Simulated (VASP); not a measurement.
# Si: vibrations from molecular dynamics

Si, Fd-3m (no. 227), 216 atoms in the cell. PBE, molecular dynamics; PAW potentials Si (PBE set).

Ensemble: NVE; Target temperature (K): 1000; Forces from: machine-learned force field; Force field trained on: 32 atoms, 2x2x2 mesh.

## Input

INCAR.step1:
```
SYSTEM = Si
IBRION = 0
ISIF = 2
ISYM = 0
LANGEVIN_GAMMA = 10
MDALGO = 3
ML_LMLFF = .TRUE.
ML_MODE = run
ML_OUTBLOCK = 10
NSW = 3000
POTIM = 2.0
RANDOM_SEED = 483386 0 0
TEBEG = 1000
TEEND = 1000
```

INCAR.step2:
```
SYSTEM = Si
ANDERSEN_PROB = 0.0
IBRION = 0
ISIF = 2
ISYM = 0
MDALGO = 1
ML_LMLFF = .TRUE.
ML_MODE = run
ML_OUTBLOCK = 4
NSW = 8192
POTIM = 2.0
RANDOM_SEED = 483386 0 0
TEBEG = 1000
TEEND = 1000
```

KPOINTS:
```
k-points
0
Gamma
  1 1 1
```

POSCAR.step1:
```
Si
1.0
   16.3311071190      0.0000000000      0.0000000000
    0.0000000000     16.3311071190      0.0000000000
    0.0000000000      0.0000000000     16.3311071190
Si
216
Direct
    0.1666666667      0.0000000000      0.1666666667
    0.1666666667      0.0000000000      0.5000000000
    0.1666666667      0.0000000000      0.8333333333
    0.1666666667      0.3333333333      0.1666666667
    0.1666666667      0.3333333333      0.5000000000
    0.1666666667      0.3333333333      0.8333333333
    0.1666666667      0.6666666667      0.1666666667
    0.1666666667      0.6666666667      0.5000000000
    0.1666666667      0.6666666667      0.8333333333
    0.5000000000      0.0000000000      0.1666666667
    0.5000000000      0.0000000000      0.5000000000
    0.5000000000      0.0000000000      0.8333333333
    0.5000000000      0.3333333333      0.1666666667
    0.5000000000      0.3333333333      0.5000000000
    0.5000000000      0.3333333333      0.8333333333
    0.5000000000      0.6666666667      0.1666666667
    0.5000000000      0.6666666667      0.5000000000
    0.5000000000      0.6666666667      0.8333333333
    0.8333333333      0.0000000000      0.1666666667
    0.8333333333      0.0000000000      0.5000000000
    0.8333333333      0.0000000000      0.8333333333
    0.8333333333      0.3333333333      0.1666666667
    0.8333333333      0.3333333333      0.5000000000
    0.8333333333      0.3333333333      0.8333333333
    0.8333333333      0.6666666667      0.1666666667
    0.8333333333      0.6666666667      0.5000000000
    0.8333333333      0.6666666667      0.8333333333
    0.0833333333      0.0833333333      0.0833333333
    0.0833333333      0.0833333333      0.4166666667
    0.0833333333      0.0833333333      0.7500000000
    0.0833333333      0.4166666667      0.0833333333
    0.0833333333      0.4166666667      0.4166666667
    0.0833333333      0.4166666667      0.7500000000
    0.0833333333      0.7500000000      0.0833333333
    0.0833333333      0.7500000000      0.4166666667
    0.0833333333      0.7500000000      0.7500000000
    0.4166666667      0.0833333333      0.0833333333
    0.4166666667      0.0833333333      0.4166666667
    0.4166666667      0.0833333333      0.7500000000
    0.4166666667      0.4166666667      0.0833333333
    0.4166666667      0.4166666667      0.4166666667
    0.4166666667      0.4166666667      0.7500000000
    0.4166666667      0.7500000000      0.0833333333
    0.4166666667      0.7500000000      0.4166666667
    0.4166666667      0.7500000000      0.7500000000
    0.7500000000      0.0833333333      0.0833333333
    0.7500000000      0.0833333333      0.4166666667
    0.7500000000      0.0833333333      0.7500000000
    0.7500000000      0.4166666667      0.0833333333
    0.7500000000      0.4166666667      0.4166666667
    0.7500000000      0.4166666667      0.7500000000
    0.7500000000      0.7500000000      0.0833333333
    0.7500000000      0.7500000000      0.4166666667
    0.7500000000      0.7500000000      0.7500000000
    0.1666666667      0.1666666667      0.0000000000
    0.1666666667      0.1666666667      0.3333333333
    0.1666666667      0.1666666667      0.6666666667
    0.1666666667      0.5000000000      0.0000000000
    0.1666666667      0.5000000000      0.3333333333
    0.1666666667      0.5000000000      0.6666666667
    0.1666666667      0.8333333333      0.0000000000
    0.1666666667      0.8333333333      0.3333333333
    0.1666666667      0.8333333333      0.6666666667
    0.5000000000      0.1666666667      0.0000000000
    0.5000000000      0.1666666667      0.3333333333
    0.5000000000      0.1666666667      0.6666666667
    0.5000000000      0.5000000000      0.0000000000
    0.5000000000      0.5000000000      0.3333333333
    0.5000000000      0.5000000000      0.6666666667
[... 95 lines left out ...]
    0.0000000000      0.1666666667      0.8333333333
    0.0000000000      0.5000000000      0.1666666667
    0.0000000000      0.5000000000      0.5000000000
    0.0000000000      0.5000000000      0.8333333333
    0.0000000000      0.8333333333      0.1666666667
    0.0000000000      0.8333333333      0.5000000000
    0.0000000000      0.8333333333      0.8333333333
    0.3333333333      0.1666666667      0.1666666667
    0.3333333333      0.1666666667      0.5000000000
    0.3333333333      0.1666666667      0.8333333333
    0.3333333333      0.5000000000      0.1666666667
    0.3333333333      0.5000000000      0.5000000000
    0.3333333333      0.5000000000      0.8333333333
    0.3333333333      0.8333333333      0.1666666667
    0.3333333333      0.8333333333      0.5000000000
    0.3333333333      0.8333333333      0.8333333333
    0.6666666667      0.1666666667      0.1666666667
    0.6666666667      0.1666666667      0.5000000000
    0.6666666667      0.1666666667      0.8333333333
    0.6666666667      0.5000000000      0.1666666667
    0.6666666667      0.5000000000      0.5000000000
    0.6666666667      0.5000000000      0.8333333333
    0.6666666667      0.8333333333      0.1666666667
    0.6666666667      0.8333333333      0.5000000000
    0.6666666667      0.8333333333      0.8333333333
    0.2500000000      0.2500000000      0.0833333333
    0.2500000000      0.2500000000      0.4166666667
    0.2500000000      0.2500000000      0.7500000000
    0.2500000000      0.5833333333      0.0833333333
    0.2500000000      0.5833333333      0.4166666667
    0.2500000000      0.5833333333      0.7500000000
    0.2500000000      0.9166666667      0.0833333333
    0.2500000000      0.9166666667      0.4166666667
    0.2500000000      0.9166666667      0.7500000000
    0.5833333333      0.2500000000      0.0833333333
    0.5833333333      0.2500000000      0.4166666667
    0.5833333333      0.2500000000      0.7500000000
    0.5833333333      0.5833333333      0.0833333333
    0.5833333333      0.5833333333      0.4166666667
    0.5833333333      0.5833333333      0.7500000000
    0.5833333333      0.9166666667      0.0833333333
    0.5833333333      0.9166666667      0.4166666667
    0.5833333333      0.9166666667      0.7500000000
    0.9166666667      0.2500000000      0.0833333333
    0.9166666667      0.2500000000      0.4166666667
    0.9166666667      0.2500000000      0.7500000000
    0.9166666667      0.5833333333      0.0833333333
    0.9166666667      0.5833333333      0.4166666667
    0.9166666667      0.5833333333      0.7500000000
    0.9166666667      0.9166666667      0.0833333333
    0.9166666667      0.9166666667      0.4166666667
    0.9166666667      0.9166666667      0.7500000000
```

Commands (each step's output is kept before the next begins):
```
cat potpaw_PBE.64/Si/POTCAR > POTCAR
cp ../ML_FF ML_FF
cp INCAR.step1 INCAR
cp POSCAR.step1 POSCAR
mpirun -np 8 vasp_std > vasp.out
cp CONTCAR POSCAR
cp ../ML_FF ML_FF
cp INCAR.step2 INCAR
mpirun -np 8 vasp_std > vasp.out
```

## Result

- Mean frequency (THz): 9.70
- Frequency under which 98 % lie (THz): 15.1
- Mean temperature (K): 954
- Standard error of the mean temperature (K): 0.2
- Spread of the conserved energy (meV/atom): 0.19
- Mean pressure (GPa): 2.18
- First-shell coordination: Si-Si 4.0

Course of the run:

| Time (fs) | Temperature (K) | Potential energy less the first (meV/atom) | Conserved energy less the first (meV/atom) |
|---|---|---|---|
| 8 | 923 | 0.0 | 0.00 |
| 1248 | 980 | -7.3 | -0.02 |
| 2488 | 955 | -4.2 | -0.02 |
| 3720 | 1002 | -10.2 | -0.06 |
| 5096 | 924 | -0.1 | 0.00 |
| 6336 | 972 | -6.3 | -0.04 |
| 7576 | 1016 | -12.0 | -0.05 |
| 8816 | 950 | -3.4 | -0.01 |
| 10056 | 911 | 1.6 | -0.00 |
| 11296 | 909 | 1.8 | 0.00 |
| 12672 | 893 | 3.9 | 0.03 |
| 13904 | 937 | -1.8 | -0.01 |
| 15144 | 899 | 3.1 | -0.01 |
| 16384 | 872 | 6.5 | 0.02 |

Spectrum of the velocities (1/THz):

| Frequency (THz) | Si |
|---|---|
| 2.5 | 0.0186 |
| 3.5 | 0.0862 |
| 4.5 | 0.1450 |
| 5.5 | 0.0754 |
| 6.5 | 0.0354 |
| 7.5 | 0.0041 |
| 8.5 | 0.0572 |
| 9.5 | 0.0537 |
| 10.5 | 0.0445 |
| 11.5 | 0.0407 |
| 12.5 | 0.0633 |
| 13.5 | 0.2592 |
| 14.5 | 0.0938 |
| 15.5 | 0.0074 |
| 16.5 | 0.0025 |
| 17.5 | 0.0019 |
| 18.5 | 0.0018 |
| 19.5 | 0.0009 |
| 20.5 | 0.0008 |
| 21.5 | 0.0007 |
| 22.5 | 0.0012 |
| 23.5 | 0.0011 |
| 24.5 | 0.0008 |
| 25.5 | 0.0007 |

REPORT:
```
MDALGO =   1
         ANDERSEN_PROB =  0.00000000
               SCALING =       0
                 CNEXP =     9.000   14.000
           RANDOM_SEED =            483386                0                0

   original number of atomic DOF:        645
   number of independent constraints:      0
   number of active DOF:                 645

========================================
         MD step No.       4
========================================

  >Energies
                    E_tot             E_pot             E_kin               EPS                ES
   e_b>   -0.11204306E+04   -0.11460852E+04    0.25654588E+02    0.00000000E+00    0.00000000E+00

  >Temperature
               T_sim     T_inst
   tmprt>   1000.000    923.123

  >Thermostat, num. of collisions:                0

           RANDOM_SEED =            483386             5184                0

[... steps left out ...]

========================================
         MD step No.    8192
========================================

  >Energies
                    E_tot             E_pot             E_kin               EPS                ES
   e_b>   -0.11204272E+04   -0.11446749E+04    0.24247661E+02    0.00000000E+00    0.00000000E+00

  >Temperature
               T_sim     T_inst
   tmprt>   1000.000    872.498

  >Thermostat, num. of collisions:                0

           RANDOM_SEED =            483386           616834               10
```

REPORT.step1:
```
MDALGO =   3
        LANGEVIN_GAMMA =    10.000
               SCALING =       0
                 CNEXP =     9.000   14.000
           RANDOM_SEED =            483386                0                0

   original number of atomic DOF:        648
   number of independent constraints:      0
   number of active DOF:                 648

  Atomic velocities initialized by STEP_tb

========================================
         MD step No.      10
========================================

  >Energies
                    E_tot             E_pot             E_kin               EPS                ES
   e_b>   -0.11442725E+04   -0.11557236E+04    0.11451082E+02    0.00000000E+00    0.00000000E+00

  >Temperature
               T_sim     T_inst
   tmprt>   1000.000    410.134

           RANDOM_SEED =            483386            14256                0

[... steps left out ...]

========================================
         MD step No.    3000
========================================

  >Energies
                    E_tot             E_pot             E_kin               EPS                ES
   e_b>   -0.11202879E+04   -0.11468672E+04    0.26579357E+02    0.00000000E+00    0.00000000E+00

  >Temperature
               T_sim     T_inst
   tmprt>   1000.000    951.971

           RANDOM_SEED =            483386           889297                3
```

OSZICAR:
```
4 T=   923. E= -.11204306E+04 F= -.11460852E+04 E0= -.11460852E+04  EK= 0.25655E+02 SP= 0.00E+00 SK= 0.00E+00
      8 T=   934. E= -.11204378E+04 F= -.11463842E+04 E0= -.11463842E+04  EK= 0.25946E+02 SP= 0.00E+00 SK= 0.00E+00
     12 T=   945. E= -.11204320E+04 F= -.11466823E+04 E0= -.11466823E+04  EK= 0.26250E+02 SP= 0.00E+00 SK= 0.00E+00
     16 T=   972. E= -.11204423E+04 F= -.11474613E+04 E0= -.11474613E+04  EK= 0.27019E+02 SP= 0.00E+00 SK= 0.00E+00
     20 T=   947. E= -.11204435E+04 F= -.11467521E+04 E0= -.11467521E+04  EK= 0.26309E+02 SP= 0.00E+00 SK= 0.00E+00
     24 T=   867. E= -.11204245E+04 F= -.11445313E+04 E0= -.11445313E+04  EK= 0.24107E+02 SP= 0.00E+00 SK= 0.00E+00
     28 T=   876. E= -.11204269E+04 F= -.11447832E+04 E0= -.11447832E+04  EK= 0.24356E+02 SP= 0.00E+00 SK= 0.00E+00
     32 T=   964. E= -.11204408E+04 F= -.11472210E+04 E0= -.11472210E+04  EK= 0.26780E+02 SP= 0.00E+00 SK= 0.00E+00
     36 T=  1020. E= -.11204432E+04 F= -.11487937E+04 E0= -.11487937E+04  EK= 0.28351E+02 SP= 0.00E+00 SK= 0.00E+00
     40 T=  1017. E= -.11204374E+04 F= -.11486917E+04 E0= -.11486917E+04  EK= 0.28254E+02 SP= 0.00E+00 SK= 0.00E+00
[... left out ...]
   6932 T=   947. E= -.11204281E+04 F= -.11467461E+04 E0= -.11467461E+04  EK= 0.26318E+02 SP= 0.00E+00 SK= 0.00E+00
   7144 T=   914. E= -.11204316E+04 F= -.11458420E+04 E0= -.11458420E+04  EK= 0.25410E+02 SP= 0.00E+00 SK= 0.00E+00
   7352 T=   992. E= -.11204364E+04 F= -.11480150E+04 E0= -.11480150E+04  EK= 0.27579E+02 SP= 0.00E+00 SK= 0.00E+00
   7564 T=   948. E= -.11204444E+04 F= -.11467932E+04 E0= -.11467932E+04  EK= 0.26349E+02 SP= 0.00E+00 SK= 0.00E+00
   7772 T=   918. E= -.11204232E+04 F= -.11459443E+04 E0= -.11459443E+04  EK= 0.25521E+02 SP= 0.00E+00 SK= 0.00E+00
   7984 T=   929. E= -.11204379E+04 F= -.11462544E+04 E0= -.11462544E+04  EK= 0.25816E+02 SP= 0.00E+00 SK= 0.00E+00
   8192 T=   872. E= -.11204272E+04 F= -.11446749E+04 E0= -.11446749E+04  EK= 0.24248E+02 SP= 0.00E+00 SK= 0.00E+00
```

OSZICAR.step1:
```
10 T=   410. E= -.11442725E+04 F= -.11557236E+04 E0= -.11557236E+04  EK= 0.11451E+02 SP= 0.00E+00 SK= 0.00E+00
     20 T=   692. E= -.11398452E+04 F= -.11591537E+04 E0= -.11591537E+04  EK= 0.19308E+02 SP= 0.00E+00 SK= 0.00E+00
     30 T=   542. E= -.11365807E+04 F= -.11517230E+04 E0= -.11517230E+04  EK= 0.15142E+02 SP= 0.00E+00 SK= 0.00E+00
     40 T=   727. E= -.11330178E+04 F= -.11533050E+04 E0= -.11533050E+04  EK= 0.20287E+02 SP= 0.00E+00 SK= 0.00E+00
     50 T=   774. E= -.11279603E+04 F= -.11495594E+04 E0= -.11495594E+04  EK= 0.21599E+02 SP= 0.00E+00 SK= 0.00E+00
     60 T=   868. E= -.11268815E+04 F= -.11511179E+04 E0= -.11511179E+04  EK= 0.24236E+02 SP= 0.00E+00 SK= 0.00E+00
     70 T=   850. E= -.11268586E+04 F= -.11505834E+04 E0= -.11505834E+04  EK= 0.23725E+02 SP= 0.00E+00 SK= 0.00E+00
     80 T=   833. E= -.11247990E+04 F= -.11480556E+04 E0= -.11480556E+04  EK= 0.23257E+02 SP= 0.00E+00 SK= 0.00E+00
     90 T=   931. E= -.11224788E+04 F= -.11484644E+04 E0= -.11484644E+04  EK= 0.25986E+02 SP= 0.00E+00 SK= 0.00E+00
    100 T=   898. E= -.11216720E+04 F= -.11467350E+04 E0= -.11467350E+04  EK= 0.25063E+02 SP= 0.00E+00 SK= 0.00E+00
[... left out ...]
   2540 T=   972. E= -.11178879E+04 F= -.11450313E+04 E0= -.11450313E+04  EK= 0.27143E+02 SP= 0.00E+00 SK= 0.00E+00
   2620 T=   974. E= -.11184614E+04 F= -.11456490E+04 E0= -.11456490E+04  EK= 0.27188E+02 SP= 0.00E+00 SK= 0.00E+00
   2690 T=   962. E= -.11177150E+04 F= -.11445747E+04 E0= -.11445747E+04  EK= 0.26860E+02 SP= 0.00E+00 SK= 0.00E+00
   2770 T=   977. E= -.11169526E+04 F= -.11442210E+04 E0= -.11442210E+04  EK= 0.27268E+02 SP= 0.00E+00 SK= 0.00E+00
   2850 T=   853. E= -.11224883E+04 F= -.11463156E+04 E0= -.11463156E+04  EK= 0.23827E+02 SP= 0.00E+00 SK= 0.00E+00
   2920 T=  1025. E= -.11202144E+04 F= -.11488365E+04 E0= -.11488365E+04  EK= 0.28622E+02 SP= 0.00E+00 SK= 0.00E+00
   3000 T=   952. E= -.11202879E+04 F= -.11468672E+04 E0= -.11468672E+04  EK= 0.26579E+02 SP= 0.00E+00 SK= 0.00E+00
```

Limits: the forces come from a machine-learned force field (ML_FF) trained on 32 atoms, 2x2x2 mesh in a run that isn't shown, not from a calculation at each step.

VASP 6.6.1 took 97 s on 8 cores (Intel Xeon 6975P-C (Granite Rapids)), a shared host.
